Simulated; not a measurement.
## Calculated with an electronic-structure code: TiPd$_{3}$, single run

The input file (plane waves):

```yaml
crystal:
  lattice:
    - [3.956385, 0.0, 0.0]
    - [0.0, 3.956385, 0.0]
    - [0.0, 0.0, 3.956385]
  atoms:
    - { symbol: Ti, position: [0.0, 0.0, 0.0] }
    - { symbol: Pd, position: [0.0, 0.5, 0.5] }
    - { symbol: Pd, position: [0.5, 0.0, 0.5] }
    - { symbol: Pd, position: [0.5, 0.5, 0.0] }
  symmetry: { tolerance: 0.0003 }
kpoints:
  mp_grid: { grid: [5, 5, 5], shift: [0, 0, 0] }
magnetization:
  spin_polarized: false
scf:
  occupations: { method: fermi_dirac, width: 0.0928 }
hamiltonian:
  pseudopotentials: { kind: paw }
  xc: revpbe
  hubbard:
    projectors: all-electron-ortho-atomic
    sites:
      - { species: Pd, l: d, u: 4.39, j: 0.59 }
      - { species: Ti, l: d, u: 2.14, j: 0.48 }
basis:
  ecutwfc: 420
output:
  forces: true
  stress: true
  eigenvalues: true
```

The command:

```bash
dft run input.yaml --threads 1 --pin off --max-ram 2560MiB --backend cpu --events-out ev --progress --plain --runs-dir out
```

Origin of the cell: a known structure type with other elements, at an estimated volume, so it need not be a known compound.

Output (shortened):

```
Ti: projections on atomic orbitals take those of the free atom [Ne] 3s2 3p6 3d2 4s2, of charge +0.00 (hamiltonian.pseudopotentials.projection_atoms); the dataset's partial waves leave at most […]
Pd: projections on atomic orbitals take those of the free atom [Ar 3d10] 4s2 4p6 4d10, of charge +0.00 (hamiltonian.pseudopotentials.projection_atoms); the dataset's partial waves leave at mo […]
Pseudopotentials: kind: paw
Pseudopotential: Ti, paw, valence charge 12, recommended cutoff 420 eV (normal), Ti.paw
Pseudopotential: Pd, paw, valence charge 18, recommended cutoff 420 eV (normal), Pd.paw
Functional definition: revPBE
  exchange = pbe_x(kappa = kappa, mu = beta*pi^2/3)
  correlation = pbe_c(beta = beta)
Crystal: 4 atoms, lattice volume = 61.929 Å³
Basis set: ecut = 420 eV, 1213 PW (Γ), exchange–correlation on 54×54×54 points (8 copies of the dense FFT grid, shifted against one another)
Bands: 40, of which v1, the nominal top of the filled ones, is band 33 counted from 1 (32 counted from 0)
Symmetry: 48 space group operations
[… 8 lines left out …]
Initial density: superposition of atomic densities (chi_scale 0.1, normalization cell, long waves kept (reshape's long-wave potential 0.00 eV rms))
Functional: x = revpbe(κ = 1.245, μ = 0.219515), c = pbe(β = 0.066725)
SCF iter   1: F=—  HF=-23446.020414 eV  Δρ=4.23e-1  dr2=1.98e2
SCF iter   2: F=—  HF=-23446.368878 eV  Δρ=2.41e-1  dr2=4.32e1  defer=1
SCF iter   3: F=—  HF=-23439.054695 eV  Δρ=1.39e-1  dr2=1.64e1  defer=5
SCF iter   4: F=—  HF=-23435.793295 eV  Δρ=3.05e-2  dr2=6.15e-1
SCF iter   5: F=—  HF=-23435.759036 eV  Δρ=8.75e-3  dr2=3.34e-2
SCF iter   6: F=—  HF=-23435.776652 eV  Δρ=9.14e-3  dr2=9.05e-2
SCF iter   7: F=—  HF=-23435.767032 eV  Δρ=2.56e-3  dr2=8.35e-3
SCF iter   8: F=—  HF=-23435.766409 eV  Δρ=1.50e-3  dr2=2.74e-3
SCF iter   9: F=—  HF=-23435.766103 eV  Δρ=2.18e-4  dr2=5.95e-5
SCF iter  10: F=—  HF=-23435.766093 eV  Δρ=4.95e-5  dr2=2.66e-6
SCF iter  11: F=-23435.766092 eV  HF=-23435.766092 eV  Δρ=5.84e-6  dr2=3.41e-8
SCF 1 converged in 11 iterations: F = -23435.766092 eV  dr2 = 3.41e-8
SCF converged after 11 iterations
Free energy (F): -23435.766092 eV
Harris-Foulkes:  -23435.766092 eV  (|F-HF|=2.81e-8)
Internal energy: -23435.709709 eV  (E = F + TS)
E sigma→0 (E₀):  -23435.737901 eV
Entropy (-TS):   -0.056384 eV (-14.096 meV/atom)
Fermi energy:    18.132186 eV
--- Per-component energies (eV) ---
  E_band       = -651.177780
  E_kinetic    = 1817.931141
  E_local      = -6425.164958  (includes V_loc(G=0)·N_el)
  E_nonlocal   = 654.863026
  E_hartree    = 2633.744879
  E_xc         = -606.030208
  E_vxc        = -759.240761  (∫ρ·V_xc dr)
  E_hubbard    = 4.128355  (on-site DFT+U / exact-exchange correction)
  E_vhub       = -48.300840  (the Hubbard potential's part of the band-sum identity)
  E_paw        = -12318.025125  (= ΣΔE_a)
  E_vpaw       = -1158.752587  (= ΣTr[D̂ρ^β])
  E_aug_tail   = 0.000788  (compensation charges beyond the density's cutoff)
  E_ewald      = -9196.885327
  E_core_change = -0.272280  (= ΣΔE_core)
  E_smearing   = -0.056384  (= −TS)
  Σ components = -23435.766092   (vs F -23435.766092, Δ=0.00e0)
--- DFT+U+J on-site energies (Liechtenstein; fll double counting; per corrected site; eV) ---
  site 0 (l=d): U=2.1400  J=0.4800  Tr N=2.6886  E_int=6.218603  E_dc=4.635684  E_U=1.582919
  site 1 (l=d): U=4.3900  J=0.5900  Tr N=9.5309  E_int=168.730613  E_dc=167.882134  E_U=0.848479
  site 2 (l=d): U=4.3900  J=0.5900  Tr N=9.5309  E_int=168.730613  E_dc=167.882134  E_U=0.848479
  site 3 (l=d): U=4.3900  J=0.5900  Tr N=9.5309  E_int=168.730613  E_dc=167.882134  E_U=0.848479
--- Forces (eV/Å), atoms counted from 1 ---
  atom   1  Ti    -0.000000     0.000000     0.000000
  atom   2  Pd     0.000000    -0.000000     0.000000
  atom   3  Pd     0.000000    -0.000000     0.000000
  atom   4  Pd     0.000000    -0.000000     0.000000
  max |Σ_I F_I| component: 0.0 eV/Å
--- Stress (GPa, compression-positive) ---
        2.494952       0.000000       0.000000
        0.000000       2.494952       0.000000
        0.000000       0.000000       2.494952
  P = ⅓ Tr σ = 2.4950 GPa (24.950 kbar)
Occupation matrices written to <dir>
```

Caveats: forces of this functional can be a tenth off on datasets made under PBE; no moments, though an odd count or open d shells may carry them; the k mesh is coarse if the cell is a metal.

The run took 2.9 s on 1 thread of Arm Neoverse V2, with other jobs on the host, peak memory 0.32 GiB, from the program's own first density.
